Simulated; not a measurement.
# Is this Ta2O5 structure stable?

The structure comes from a generated guess, relaxed at this level; another structure or a mixture of phases may lie lower.

Theory: DFT PBE, scalar-relativistic, plane waves, PAW. The final run on the 7-atom cell used 420 eV, a Γ-centred 6×6×6 mesh, 0.02 eV smearing and no spin polarisation.

```
Ta O
1.0
     3.66522    0.00000    0.00000
     0.00000    6.20163    2.88409
     0.00000   -6.20163    2.88409
Ta O
2 5
Cartesian
  1.8326 -1.8680 2.9353
  1.8326 1.8680 2.9353
  0.0000 -1.6908 2.3352
  1.8326 0.0000 3.4094
  1.8326 -3.4913 1.6718
  1.8326 3.4913 1.6718
  0.0000 1.6908 2.3352
```

Formation energies are uncorrected and refer to the elements' standard structures at the same level (O₂ as a molecule).

Q: These tests were run: energy against the elements; phonons on a 2×1×1 q mesh. What do they show?

A:

```json
{"test": "energy against the elements", "result": "−2.776 eV/atom"}
{"test": "phonons on a 2×1×1 q mesh", "result": "no imaginary mode on the mesh, but the interpolation dips to 66i cm⁻¹ between its points"}
```

It fails none of these tests outright. Whether a mixture of other phases lies lower isn't tested here. Undecided within the accuracy: phonons on a 2×1×1 q mesh.

Spin–orbit coupling, which can matter for Ta, is left out. The run for the phonons used a 6×6×6 k mesh.

Wall time of the runs, where recorded: PBE single point (7 atoms), 7.5 s; PBE cell relaxation (2 runs, 7 atoms), 51 s to 4.3 min each; PBE phonon run, 24 min. They ran on one thread of Arm Neoverse V2. This isn't a like-for-like benchmark. The hosts were shared with other jobs. The program was a development build.
